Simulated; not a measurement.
# LaHg (Pm-3m): melt, quench and glass

What does a liquid and a glass of the formula of LaHg (Pm-3m) look like? Random packing, a short run at 2400 K, a quench and a relaxation.

All numbers below are computed with an electronic-structure code (DFT PBE, scalar-relativistic, plane waves, PAW).

### 1 The starting structure

The cell holds 18 atoms (Hg9La9): a = 8.537 Å, b = 8.537 Å, c = 8.537 Å, α = 90.00°, β = 90.00°, γ = 90.00°.

The coordinates of this cell stand in the input of its own run.

The host was relaxed before at PBE: a = 3.918 Å, b = 3.918 Å, c = 3.918 Å, α = 90.00°, β = 90.00°, γ = 90.00° (conventional cell), 30.061 Å³/atom.

### 2 Relaxing the overlaps of the random packing

Input file input.yaml:

```yaml
crystal:
  lattice:
    - [8.537360372, 0.0, 0.0]
    - [0.0, 8.537360372, 0.0]
    - [0.0, 0.0, 8.537360372]
  atoms:
    - { symbol: Hg, position: [0.2031379087, 0.215113276, 0.8283883483] }
    - { symbol: Hg, position: [0.6422784523, 0.6732366649, 0.5205043866] }
    - { symbol: Hg, position: [0.4205809189, 0.5404619057, 0.2288121154] }
    - { symbol: Hg, position: [0.0871783482, 0.0604489916, 0.4262079253] }
    - { symbol: Hg, position: [0.8621961624, 0.0048357923, 0.8855453163] }
    - { symbol: Hg, position: [0.6375606627, 0.1653920487, 0.3395426422] }
    - { symbol: Hg, position: [0.3930847637, 0.9114705599, 0.864509186] }
    - { symbol: Hg, position: [0.2879046811, 0.5758541321, 0.5555311602] }
    - { symbol: Hg, position: [0.8942677782, 0.4323761791, 0.3955060102] }
    - { symbol: La, position: [0.269832432, 0.5491625583, 0.8724668401] }
    - { symbol: La, position: [0.9837395986, 0.741974178, 0.7515651699] }
    - { symbol: La, position: [0.5733803514, 0.2936164087, 0.7714944045] }
    - { symbol: La, position: [0.6506773931, 0.6836650256, 0.0445745329] }
    - { symbol: La, position: [0.9285201625, 0.3822184421, 0.778116522] }
    - { symbol: La, position: [0.2954169081, 0.8930781531, 0.186726386] }
    - { symbol: La, position: [0.0915449947, 0.3296818556, 0.1241160018] }
    - { symbol: La, position: [0.9582937584, 0.7979921378, 0.2542063514] }
    - { symbol: La, position: [0.3698032026, 0.9259282847, 0.54102363] }
basis:
  ecutwfc: 420
kpoints:
  mp_grid: { grid: [1, 1, 1] }
hamiltonian:
  xc: pbe
scf:
  occupations: { method: gaussian, width: 0.1 }
  convergence: { dr2_threshold: 0.0001 }
output:
  forces: true
  stress: false
  eigenvalues: true
relax:
  adjacent_minimum: "off"
  f_tol: 0.3
  max_steps: 10
```

Run with:

```
$ dft run input.yaml --threads 8 --pin off --max-ram 14336MiB --backend cpu --events-out ev --progress --plain --runs-dir out
```

Output:

```text
Warning: scf.convergence.dr2_threshold = 1e-4 eV is looser than this run's default, which is 1e-7 eV or tighter. The error in the forces grows as the threshold's square root, so leave the key out unless less accurate forces are enough
Warning: RAYON_NUM_THREADS=8 ignored (pool sized by the plan → 8); use --threads N
Engine: dft, aarch64-unknown-linux-gnu
Pseudopotentials: kind: paw
Pseudopotential: Hg, paw, valence charge 20, recommended cutoff 420 eV (normal), Hg.paw
Pseudopotential: La, paw, valence charge 11, recommended cutoff 420 eV (normal), La.paw
Functional definition: PBE
  parameter kappa = 0.804
  parameter beta = 0.06672455060314922
  exchange = pbe_x(kappa = kappa, mu = beta*pi^2/3)
  correlation = pbe_c(beta = beta)
Crystal: 18 atoms, lattice volume = 622.259 Å³
Basis set: ecut = 420 eV, 12149 PW (Γ), exchange–correlation on 120×120×120 points (8 copies of the dense FFT grid, shifted against one another)
Bands: 168, of which v1, the nominal top of the filled ones, is band 140 counted from 1 (139 counted from 0)
Symmetry: 1 space group operations
Space group: P1 (ITA 1), of the structure as read, at distance tolerance 8.5e-5 Å
k-points: 1
Non-local potential: Hg, projectors of the file, l = 0: 3, l = 1: 2, l = 2: 2, l = 3: 1
Non-local potential: La, projectors of the file, l = 0: 3, l = 1: 2, l = 2: 2, l = 3: 3
PAW form: soft (Blöchl's): semilocal exchange-correlation on the pseudo side does not see the compensation charge
PAW one-centre angular grid: Hg, 590 points (default); XC on 64 Gauss nodes
PAW one-centre angular grid: La, 590 points (default); XC on 64 Gauss nodes
Initial density: superposition of atomic densities (neutral atoms: chi_scale 0, normalization atom), corrected by the library's trained network
Initial wavefunctions: pseudopotential atomic-orbital guess
Functional: x = pbe(κ = 0.804, μ = 0.2195149727645171), c = pbe(β = 0.06672455060314922)
SCF iter   1: F=—  HF=-180569.374984 eV  |F-HF|=—  |Δ(HF+E_count)|=         —  Δρ=8.91e-3  dr2=2.32e0  ethr=1.77e-3  ⟨swp⟩=10.0  Hψ=897  notcnv=0
preconditioner: auto → LDOS  [metal: Δε(μ)=0.099 eV  Ē_g=9.734 eV  σ=0.100 eV  W_gap=0.45  n_scr=146 (ndim 8)  ℏωp=20.5 eV  f_vac=0.022  D(μ)=24.60/eV (n_scr^D=202)  β→1.0]
SCF iter   2: F=—  HF=-180569.162592 eV  |F-HF|=—  |Δ(HF+E_count)|=   2.12e-1  Δρ=5.11e-3  dr2=4.14e-1  ethr=8.30e-4  ⟨swp⟩=3.0  Hψ=284  notcnv=0  defer=19
SCF iter   3: F=—  HF=-180569.141261 eV  |F-HF|=—  |Δ(HF+E_count)|=   2.13e-2  Δρ=2.77e-3  dr2=2.08e-1  ethr=1.48e-4  ⟨swp⟩=3.0  Hψ=301  notcnv=0  defer=19
SCF iter   4: F=—  HF=-180569.124495 eV  |F-HF|=—  |Δ(HF+E_count)|=   1.68e-2  Δρ=1.27e-3  dr2=4.82e-2  ethr=7.45e-5  ⟨swp⟩=2.0  Hψ=160  notcnv=0  defer=19
SCF iter   5: F=—  HF=-180569.120360 eV  |F-HF|=—  |Δ(HF+E_count)|=   4.14e-3  Δρ=4.77e-4  dr2=5.23e-3  ethr=1.73e-5  ⟨swp⟩=2.0  Hψ=182  notcnv=0  defer=19
SCF iter   6: F=—  HF=-180569.120244 eV  |F-HF|=—  |Δ(HF+E_count)|=   1.16e-4  Δρ=1.96e-4  dr2=5.95e-4  ethr=1.87e-6  ⟨swp⟩=3.0  Hψ=389  notcnv=0  defer=19
SCF iter   7: F=—  HF=-180569.120264 eV  |F-HF|=—  |Δ(HF+E_count)|=   1.98e-5  Δρ=9.61e-5  dr2=1.51e-4  ethr=2.13e-7  ⟨swp⟩=2.0  Hψ=290  notcnv=0  defer=19
SCF iter   8: F=-180569.120242 eV  HF=-180569.120262 eV  |F-HF|=2.06e-5  |Δ(HF+E_count)|=   1.58e-6  Δρ=4.57e-5  dr2=3.16e-5  ethr=3.58e-8  ⟨swp⟩=19.0  Hψ=1100  notcnv=0
SCF 1 converged in 8 iterations: F = -180569.120242 eV  dr2 = 3.16e-5
relax step   1: F+E_penalty+E_count = -180569.12024168 eV  Δ(F+E_penalty+E_count) = +0.000e0 eV  max|allowed force component| = 3.072e0 eV/Å  Δτ_max = 0.0000 Å  (8 SCF iters, accepted)
[... 12 lines left out ...]
relax step   2: F+E_penalty+E_count = -180571.63808158 eV  Δ(F+E_penalty+E_count) = -2.518e0 eV  max|allowed force component| = 1.462e0 eV/Å  Δτ_max = 0.1949 Å  (7 SCF iters, accepted)
[... 19 lines left out ...]
relax step   4: F+E_penalty+E_count = -180573.68903646 eV  Δ(F+E_penalty+E_count) = -8.538e-1 eV  max|allowed force component| = 4.920e-1 eV/Å  Δτ_max = 0.1949 Å  (6 SCF iters, accepted)
[... 1 line left out ...]
relax step   6: F+E_penalty+E_count = -180575.03413364 eV  Δ(F+E_penalty+E_count) = -5.974e-1 eV  max|allowed force component| = 4.564e-1 eV/Å  Δτ_max = 0.1958 Å  (8 SCF iters, accepted)
[... 1 line left out ...]
relax step   8: F+E_penalty+E_count = -180576.14332291 eV  Δ(F+E_penalty+E_count) = -5.401e-1 eV  max|allowed force component| = 3.942e-1 eV/Å  Δτ_max = 0.1948 Å  (8 SCF iters, accepted)
[... 21 lines left out ...]
relax step  10: F+E_penalty+E_count = -180576.94866977 eV  Δ(F+E_penalty+E_count) = -3.295e-1 eV  max|allowed force component| = 4.678e-1 eV/Å  Δτ_max = 0.1952 Å  (7 SCF iters, accepted)
Step failed. What follows is not a result of the run: it is the report of the last solve that finished, which converged after 7 SCF iterations.
Free energy (F): -180576.948670 eV
Harris-Foulkes:  -180576.948684 eV  (|F-HF|=1.44e-5)
Internal energy: -180576.888488 eV  (E = F + TS)
E sigma→0 (E₀):  -180576.918579 eV
Entropy (-TS):   -0.060182 eV (-3.343 meV/atom)
Fermi energy:    10.775480 eV
--- Per-component energies (eV) ---
  E_band       = -4749.563152
  E_kinetic    = 7148.381400
  E_local      = -35200.388786  (includes V_loc(G=0)·N_el)
  E_nonlocal   = 1491.178816
  E_hartree    = 15016.387340
  E_xc         = -3234.121264
  E_vxc        = -3683.453288  (∫ρ·V_xc dr)
  E_paw        = -138239.311036  (= ΣΔE_a)
  E_vpaw       = -4538.121372  (= ΣTr[D̂ρ^β])
  E_aug_tail   = 0.008307  (compensation charges beyond the density's cutoff)
  E_ewald      = -27559.023266
  E_smearing   = -0.060182  (= −TS)
  E_closure    = -0.000000  (closes the sum)
  Σ components = -180576.948670   (vs F -180576.948670, Δ=0.00e0)
--- Forces (eV/Å), atoms counted from 1 ---
  atom   1  Hg     0.03467524     0.01788500     0.21068684
  atom   2  Hg     0.03639555     0.07669900    -0.05289133
  atom   3  Hg    -0.09309971     0.01977735     0.00255566
  atom   4  Hg     0.09279158    -0.03898952    -0.04188156
  atom   5  Hg     0.14867781     0.25709210     0.13367272
  atom   6  Hg     0.14213393    -0.04798183     0.14531936
  atom   7  Hg     0.25381748     0.10616956     0.01735281
  atom   8  Hg    -0.08050594     0.11680528    -0.03546718
  atom   9  Hg    -0.02286897     0.01829424    -0.02989403
  atom  10  La     0.00131690    -0.12499885    -0.06236541
  atom  11  La    -0.08332028    -0.01412556    -0.01565681
  atom  12  La    -0.21192589     0.08493062    -0.46781110
  atom  13  La    -0.08202051    -0.24388383    -0.00166212
  atom  14  La    -0.00344089    -0.12317646    -0.09149662
  atom  15  La     0.03769922    -0.02006984     0.00208413
  atom  16  La    -0.01621615     0.08756660     0.07833269
  atom  17  La    -0.06999120    -0.00220787    -0.05156443
  atom  18  La    -0.08312203    -0.17257578     0.25970439
  max |Σ_I F_I| component: 2.79e-3 eV/Å
--- Band table (eV) ---
[... 1 line left out ...]
End of that report.
Error: geometry relaxation did not converge after 10 steps: max|allowed force component| = 4.68e-1 eV/Å (threshold 3.0e-1). Raise `relax.max_steps` over both its present limit and 10, loosen `relax.f_tol`, or start from a geometry closer to equilibrium. Where this run's directory can be resumed (`checkpoint.write`), a resume goes on for up to `relax.max_steps` more
```

Wall time 23 s (8 threads of Arm Neoverse V1, shared host); peak memory 0.76 GiB.

Relaxation path:

| step | energy from step 1 (eV/cell) | largest force component (eV/Å) |
| --- | --- | --- |
| 1 | 0.0000 | 3.0717 |
| 2 | -2.5178 | 1.4621 |
| 3 | -3.7150 | 0.7833 |
| 4 | -4.5688 | 0.4920 |
| 5 | -5.3165 | 0.5090 |
| 6 | -5.9139 | 0.4564 |
| 7 | -6.4830 | 0.4666 |
| 8 | -7.0231 | 0.3942 |
| 9 | -7.4989 | 0.5159 |
| 10 | -7.8284 | 0.4678 |

Step 1 is the start. It did not converge within 10 steps.

Largest move: Hg9, 1.17 Å.

### 3 The hot run at 2400 K

Input file input.yaml:

```yaml
crystal:
  lattice:
    - [8.537360372, 0.0, 0.0]
    - [0.0, 8.537360372, 0.0]
    - [0.0, 0.0, 8.537360372]
  atoms:
    - { symbol: Hg, position: [0.2009943267, 0.1351393112, 0.8392590552] }
    - { symbol: Hg, position: [0.6425586787, 0.6273241103, 0.5910556402] }
    - { symbol: Hg, position: [0.4436365381, 0.4855192729, 0.2740808515] }
    - { symbol: Hg, position: [0.1184245429, 0.1170533931, 0.4347176221] }
    - { symbol: Hg, position: [0.828293605, 0.0626336451, 0.9732378204] }
    - { symbol: Hg, position: [0.6769021979, 0.1261120479, 0.3618728583] }
    - { symbol: Hg, position: [0.5127439641, 0.9345240979, 0.9112118572] }
    - { symbol: Hg, position: [0.1937132706, 0.6028407817, 0.5090428201] }
    - { symbol: Hg, position: [0.7904894143, 0.4738455241, 0.3158592214] }
    - { symbol: La, position: [0.2815972262, 0.5873953753, 0.8936659187] }
    - { symbol: La, position: [0.9398274936, 0.8430519138, 0.6981020761] }
    - { symbol: La, position: [0.5125995401, 0.2871111085, 0.7107517705] }
    - { symbol: La, position: [0.6909154285, 0.6018296963, -0.03787529] }
    - { symbol: La, position: [0.9429525813, 0.3385097822, 0.6868819804] }
    - { symbol: La, position: [0.3343335499, 0.8488691685, 0.2195883644] }
    - { symbol: La, position: [0.1040423458, 0.3425773158, 0.1504453302] }
    - { symbol: La, position: [0.9286114975, 0.8324474651, 0.2680066086] }
    - { symbol: La, position: [0.4067621429, 0.9297224967, 0.5689324087] }
basis:
  ecutwfc: 420
kpoints:
  mp_grid: { grid: [1, 1, 1] }
hamiltonian:
  xc: pbe
scf:
  occupations: { method: gaussian, width: 0.1 }
  convergence: { dr2_threshold: 1.0e-06 }
output:
  forces: true
  stress: true
  eigenvalues: true
md:
  timestep: 3.0
  n_steps: 240
  ensemble: nvt_langevin
  friction: 0.04
  temperature: 2400
  initial_velocities: maxwell_boltzmann
  seed: 650145
```

Run with:

```
$ dft run input.yaml --threads 8 --pin off --max-ram 14336MiB --backend cpu --events-out ev --progress --plain --runs-dir out
```

Output, cut to the lines that bear on the results:

```text
Warning: md: disabling space-group detection — thermal motion breaks the input geometry's symmetry, so no spatial operation reduces the k-mesh or symmetrises the density; time reversal is kept, so that k and −k are solved as one point where they differ and the mesh holds both, and exact [...]
Warning: scf.convergence.dr2_threshold = 1e-6 eV is looser than this run's default, which is 1e-7 eV or tighter. The error in the forces grows as the threshold's square root, so leave the key out unless less accurate forces are enough
Warning: output.stress: scf.convergence.dr2_threshold = 1e-6 eV is looser than the 1.8e-9 eV advised for a printed stress (1e-10 eV for each atom of the cell: 18). What an SCF threshold leaves in a stress goes as its square root, and in the free energy as the threshold itself, and one [...]
Warning: RAYON_NUM_THREADS=8 ignored (pool sized by the plan → 8); use --threads N
[...]
md step     0: t =     0.00 fs  T =  2266.7 K  F+E_penalty+E_count = -180576.94868575 eV  E_kin = 5.273808 eV  P_inst = -1.4119 GPa  (9 SCF iters)
[...]
md step    10: t =    30.00 fs  T =  2356.1 K  F+E_penalty+E_count = -180576.47114324 eV  E_kin = 5.481862 eV  P_inst = -0.9522 GPa  (8 SCF iters)
[...]
md step    20: t =    60.00 fs  T =  1984.5 K  F+E_penalty+E_count = -180575.82988678 eV  E_kin = 4.617258 eV  P_inst = -0.6375 GPa  (7 SCF iters)
[...]
md step    30: t =    90.00 fs  T =  2166.1 K  F+E_penalty+E_count = -180575.67831846 eV  E_kin = 5.039838 eV  P_inst = -0.7069 GPa  (7 SCF iters)
[...]
md step    40: t =   120.00 fs  T =  2057.9 K  F+E_penalty+E_count = -180575.54266533 eV  E_kin = 4.788067 eV  P_inst = -0.5529 GPa  (7 SCF iters)
md step    41: t =   123.00 fs  T =  2294.4 K  F+E_penalty+E_count = -180575.49270235 eV  E_kin = 5.338278 eV  P_inst = -0.4182 GPa  (6 SCF iters)
```

### 4 The log goes on: melt, thermostat set to 2400 K

Output, continued, cut to the lines that bear on the results:

```text
md step    42: t =   126.00 fs  T =  1825.4 K  F+E_penalty+E_count = -180575.44330394 eV  E_kin = 4.247088 eV  P_inst = -0.5752 GPa  (6 SCF iters)
[...]
md step    72: t =   216.00 fs  T =  1731.9 K  F+E_penalty+E_count = -180573.22359754 eV  E_kin = 4.029569 eV  P_inst = 1.0941 GPa  (6 SCF iters)
[...]
md step   102: t =   306.00 fs  T =  2990.3 K  F+E_penalty+E_count = -180573.79118446 eV  E_kin = 6.957547 eV  P_inst = 1.7178 GPa  (6 SCF iters)
[...]
md step   132: t =   396.00 fs  T =  2175.4 K  F+E_penalty+E_count = -180573.10694400 eV  E_kin = 5.061568 eV  P_inst = 2.3997 GPa  (6 SCF iters)
[...]
md step   161: t =   483.00 fs  T =  2320.4 K  F+E_penalty+E_count = -180574.29319595 eV  E_kin = 5.398734 eV  P_inst = 1.3723 GPa  (6 SCF iters)
md step   162: t =   486.00 fs  T =  2577.6 K  F+E_penalty+E_count = -180574.31162656 eV  E_kin = 5.997336 eV  P_inst = 1.3880 GPa  (5 SCF iters)
```

### 5 The log goes on: melt, thermostat set to 2400 K

Output, continued, cut to the lines that bear on the results:

```text
md step   163: t =   489.00 fs  T =  2543.0 K  F+E_penalty+E_count = -180574.30056730 eV  E_kin = 5.916858 eV  P_inst = 1.3403 GPa  (6 SCF iters)
[...]
md step   182: t =   546.00 fs  T =  2263.7 K  F+E_penalty+E_count = -180573.23414917 eV  E_kin = 5.266988 eV  P_inst = 2.3347 GPa  (6 SCF iters)
[...]
md step   201: t =   603.00 fs  T =  2590.6 K  F+E_penalty+E_count = -180572.31349960 eV  E_kin = 6.027471 eV  P_inst = 3.0744 GPa  (7 SCF iters)
[...]
  atom   7  Hg     0.39932554     0.32677767    -2.20575484
  atom   8  Hg     0.11990941     0.18626460    -0.36877674
[...]
--- Stress (GPa, compression-positive) ---
        0.932163       2.477593      -0.151521
        2.477592       2.012149       1.397198
       -0.151522       1.397198       3.879945
  P = ⅓ Tr σ = 2.2748 GPa (22.748 kbar)
--- Band table (eV) ---
[...]
--- MD trajectory: 240 steps, t = 0.0 → 720.0 fs ---
  final state: T = 2338.8 K   F+E_penalty+E_count = -180571.89738294 eV   E_kin = 5.441669 eV
```

It took 8.1 min on 8 threads of Arm Neoverse V1, shared host; peak memory 0.8 GiB.

### 6 Frames and traces

The trajectory, every 10 steps (energies from step 0); msd is the mean square displacement from the start, the centre of mass held:

| time (fs) | T (K) | potential energy change (meV/atom) | pressure (GPa) | msd La (Å²) | msd Hg (Å²) |
| --- | --- | --- | --- | --- | --- |
| 0.0 | 2267 | 0.0 | -1.4 | 0.000 | 0.000 |
| 30.0 | 2356 | 26.5 | -1.0 | 0.018 | 0.024 |
| 60.0 | 1984 | 62.2 | -0.6 | 0.058 | 0.071 |
| 90.0 | 2166 | 70.6 | -0.7 | 0.094 | 0.087 |
| 120.0 | 2058 | 78.1 | -0.6 | 0.134 | 0.098 |
| 150.0 | 2758 | 115.3 | 0.2 | 0.164 | 0.124 |
| 180.0 | 2117 | 148.2 | 0.3 | 0.207 | 0.144 |
| 210.0 | 2884 | 200.0 | 1.5 | 0.246 | 0.200 |
| 240.0 | 2296 | 229.2 | 1.5 | 0.260 | 0.247 |
| 270.0 | 2035 | 187.1 | 1.0 | 0.276 | 0.241 |
| 300.0 | 2847 | 172.8 | 1.5 | 0.277 | 0.262 |
| 330.0 | 1940 | 178.2 | 1.8 | 0.264 | 0.291 |
| 360.0 | 2323 | 209.2 | 2.4 | 0.276 | 0.301 |
| 390.0 | 2523 | 216.4 | 2.6 | 0.334 | 0.341 |
| 420.0 | 2085 | 175.4 | 2.0 | 0.365 | 0.377 |
| 450.0 | 2138 | 156.8 | 1.8 | 0.390 | 0.373 |
| 480.0 | 2268 | 149.5 | 1.5 | 0.373 | 0.381 |
| 510.0 | 2729 | 169.3 | 1.6 | 0.365 | 0.371 |
| 540.0 | 2892 | 206.3 | 2.5 | 0.393 | 0.384 |
| 570.0 | 2436 | 224.5 | 2.8 | 0.461 | 0.434 |
| 600.0 | 2826 | 255.8 | 3.2 | 0.618 | 0.497 |
| 630.0 | 2252 | 294.9 | 3.3 | 0.746 | 0.520 |
| 660.0 | 2594 | 327.8 | 3.7 | 0.836 | 0.534 |
| 690.0 | 2386 | 348.0 | 3.9 | 0.844 | 0.569 |
| 720.0 | 2339 | 280.6 | 3.2 | 0.908 | 0.570 |

time (fs), T (K) and a bar:
```
      0.0       2267 ################
     30.0       2356 ###################
     63.0       1955 ########
     93.0       1951 ########
    126.0       1825 #####
    156.0       2538 #######################
    189.0       1620 
    219.0       1950 ########
    249.0       2000 ##########
    282.0       2405 ####################
    312.0       2813 ##############################
    345.0       1898 #######
    375.0       2548 #######################
    408.0       2112 ############
    438.0       2256 ################
    471.0       1954 ########
    501.0       2703 ###########################
    531.0       2138 #############
    564.0       2024 ##########
    594.0       2426 ####################
    627.0       2625 #########################
    657.0       2588 ########################
    690.0       2386 ###################
    720.0       2339 ##################
```

Pair distribution over the second half of the run:

| r (Å) | g Hg–Hg | g Hg–La | g La–La |
| --- | --- | --- | --- |
| 0.68 | 0.00 | 0.00 | 0.00 |
| 0.84 | 0.00 | 0.00 | 0.00 |
| 1.00 | 0.00 | 0.00 | 0.00 |
| 1.16 | 0.00 | 0.00 | 0.00 |
| 1.32 | 0.00 | 0.00 | 0.00 |
| 1.48 | 0.00 | 0.00 | 0.00 |
| 1.64 | 0.00 | 0.00 | 0.00 |
| 1.80 | 0.00 | 0.00 | 0.00 |
| 1.96 | 0.00 | 0.00 | 0.00 |
| 2.12 | 0.00 | 0.00 | 0.00 |
| 2.28 | 0.00 | 0.00 | 0.00 |
| 2.44 | 0.29 | 0.00 | 0.00 |
| 2.60 | 0.85 | 0.16 | 0.00 |
| 2.76 | 0.59 | 0.80 | 0.00 |
| 2.92 | 1.72 | 2.16 | 0.13 |
| 3.08 | 2.69 | 2.25 | 0.94 |
| 3.24 | 0.87 | 2.65 | 1.42 |
| 3.40 | 0.47 | 2.29 | 1.77 |
| 3.56 | 0.96 | 2.33 | 1.76 |
| 3.72 | 0.74 | 1.81 | 1.80 |
| 3.88 | 0.74 | 1.09 | 1.67 |
| 4.04 | 0.84 | 1.30 | 1.10 |
| 4.20 | 0.69 | 0.72 | 1.18 |

First peaks of g(r) (not always the tallest), and, where a minimum follows, the mean number of second-named atoms round a first-named one up to the next minimum:

| pair | peak (Å) | height | minimum (Å) | neighbours |
| --- | --- | --- | --- | --- |
| Hg–Hg | 3.00 | 2.7 | 3.32 | 1.6 |
| Hg–La | 3.00 | 2.3 | - | - |
| La–La | 3.32 | 1.8 | - | - |

[end of part 1 of 3]
